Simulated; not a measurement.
Single point with PBE, no spin polarisation. Cutoff 420 eV, PAW datasets, 7×7×4 Γ-centred k mesh, fermi-dirac filling (width 0.1 eV).

Computed maps in the lattice plane spanned by a (left to right, 3.78 Å, 11 points from zero) and c (bottom to top, 6.23 Å, 19 points from zero), 90° apart, at height 0.517 along b. The fields are smooth PAW ones with compensation charges, not the true ones near nuclei.

Valence density. Digits on a logarithmic scale: 0 up to 0.03 e/Å³, each further digit a factor of 1.6, 9 from 1.3 e/Å³ up:
```
31111235554
42000257876
52001368997
53001468998
52001368998
42000257886
31000135664
10000023332
00000011111
01222100000
13443210000
34565420001
46787531001
57998641002
57999741002
47898641002
35776531001
24554321111
22332223332
```

**Question.** The cell is MgC2S2N2. Which atoms lie within 0.2 Å of this plane, and where (fractions of a and c)?

**Answer.** C at (0.76, 0.78), C at (0.24, 0.22). The whole cell:
```yaml
crystal:
  lattice:
    - [0.00000, 3.78111, 0.00000]
    - [5.37055, -1.89055, 0.00000]
    - [1.61708, 0.00000, -6.01902]
  atoms:
    - { symbol: Mg, position: [0.00000, 0.00000, 0.00000] }
    - { symbol: C, position: [0.75861, 0.51722, 0.77800] }
    - { symbol: C, position: [0.24139, 0.48278, 0.22200] }
    - { symbol: N, position: [0.85963, 0.71926, 0.82342] }
    - { symbol: N, position: [0.14037, 0.28074, 0.17658] }
    - { symbol: S, position: [0.61030, 0.22060, 0.73320] }
    - { symbol: S, position: [0.38970, 0.77940, 0.26680] }
```

Origin: a known structure type with other elements, at an estimated volume, so it need not be a known compound. Caveats: atoms or cell far from equilibrium.

Time and hardware: the run behind this (7 atoms in its input) took 71 s of wall time on one thread (processor not recorded). The program was a development build.
